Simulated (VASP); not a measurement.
# AlP in VASP: relaxing the cell with several functionals

One table from this session's results is given with a row withheld; the runs are named, their logs left out.

Program: VASP 6.6.1. PAW datasets, plane waves, zero pressure. The values are computed, spin-unpolarised, and not measurements.

### Starting point

The symmetry is F-43m (No. 216, cubic); conventional cell a = 5.145 Å, 17.02 Å³ an atom. Around Al lie 4 P at 2.23 Å; around P lie 4 Al at 2.23 Å.

Coordinates:

```xyz
2
Lattice="0.0000 2.5724 2.5724 2.5724 0.0000 2.5724 2.5724 2.5724 0.0000" Properties=species:S:1:pos:R:3 pbc="T T T"
Al    0.0000    0.0000    0.0000
P     1.2862    1.2862    1.2862
```

The first run:

The input, INCAR:

```
ENCUT = 600.000000
SIGMA = 0.020000
EDIFF = 1.00e-07
EDIFFG = -5.00e-03
GGA = PE
PREC = Accurate
IBRION = 2
ISIF = 3
ISMEAR = -1
NBANDS = 11
NELM = 120
NSW = 40
LASPH = .TRUE.
LCHARG = .FALSE.
LWAVE = .FALSE.
LREAL = .FALSE.
```

The input, KPOINTS:

```
KPOINTS created by Atomic Simulation Environment
0
Gamma
8 8 8
0 0 0
```

The input, POSCAR:

```
Al P
 1.0000000000000000
     0.0000000000000000    2.5724418594000000    2.5724418594000000
     2.5724418594000000    0.0000000000000000    2.5724418594000000
     2.5724418594000000    2.5724418594000000    0.0000000000000000
 Al  P
   1   1
Cartesian
  0.0000000000000000  0.0000000000000000  0.0000000000000000
  1.2862209297000000  1.2862209297000000  1.2862209297000000
```

Potentials: the recommended PBE PAW datasets, 8 valence electrons in the neutral cell.

Command:

```bash
mpirun -np 1 vasp_std
```

Among the steps run: Relaxation with PBE; Relaxing with r2SCAN; PBEsol: cell and atoms; LDA: cell and atoms.

One table of the session follows, with a row left open; its other results are not shown here.

```
 level  a (Å)  volume (Å³/atom)  unnamed: volume (Å³/atom)
   PBE  5.506            20.864                    20.883
r2SCAN      ?                 ?                         ?
PBEsol  5.471            20.475                    20.463
   LDA  5.435            20.072                    20.060
```

**Question.** Estimate the row for r2SCAN.

As computed: a (Å): 5.472; volume (Å³/atom): 20.483; the unnamed code: volume (Å³/atom): 20.554. In the column «a (Å)» it lies between PBEsol (5.471) and PBE (5.506).

What this shows: The PBE run changed the volume by +22.6 % from its own start of 17.02 Å³/atom. The volume spreads over 3.9 %, from LDA to PBE. LDA's volume lies 3.8 % below PBE's. The two programs differ by at most 0.35 % in volume, much less than the spread of the functionals. Each program uses its own PAW datasets and cutoff. LDA means the Perdew–Zunger form in VASP and the Perdew–Wang form in the unnamed code.

Wall time of the runs with 2 atoms in the input: PBE relaxation, 11 s; LDA relaxation, 16 s; PBEsol relaxation, 21 s; r2SCAN relaxation, 79 s. They ran on one MPI rank of Intel Xeon Platinum 8488C. The times give a sense of scale, and aren't a controlled comparison. The hosts were shared with other jobs.
